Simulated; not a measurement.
**How far is this SiO₂ from the hull?**

These are results of DFT PBE, scalar-relativistic, plane waves, PAW, not measurements. All cells share a 420 eV cutoff and Γ-centred k meshes spaced at most about 0.3 Å⁻¹ (2π included). No spin polarisation.

Energies over the elements count from the elements' standard structures at the same level (O₂ as a molecule), with no fitted energy shifts.

These are static total energies at zero pressure.

The competitors are the elements and 3 reference phases of this chemical system (from databases or known types: Si3O, SiO, SiO2), relaxed at the same level; some compounds that the Crystallography Open Database lists (SiO3) aren't among them, so the margin is a lower bound.

The candidate was reached from: ordered vacancies on the cation sites of rock salt.

```xyz
6
Lattice="4.4002 -1.3643 0.0000 4.4002 1.3643 0.0000 -1.1384 0.0000 4.4224" Properties=species:S:1:pos:R:3 pbc="T T T"
Si    4.5051    0.0000    3.6860
Si    3.1568    0.0000    0.7364
O     6.4727    0.0000    0.9406
O     3.8310    0.0000    2.2112
O     1.1893    0.0000    3.4818
O     0.0000    0.0000    0.0000
```

Q: Where does it stand against these competitors?

A: Not the lowest form: another structure of the same formula lies lower. Its formation energy is -2.276 eV/atom. The lowest competing phase at this composition is this:

| phase | space group | source | share of atoms | ΔE_f (eV/atom) |
| --- | --- | --- | --- | --- |
| SiO2 | I-42d (No. 122) | COD | 1.0000 | -2.786 |

The candidate lies 0.51 eV/atom above this phase. Its margin to the true hull is at least that. The candidate matches no cell in the subsets of the Crystallography Open Database and the Materials Project at hand. A phase this far over the hull is unlikely to be made.
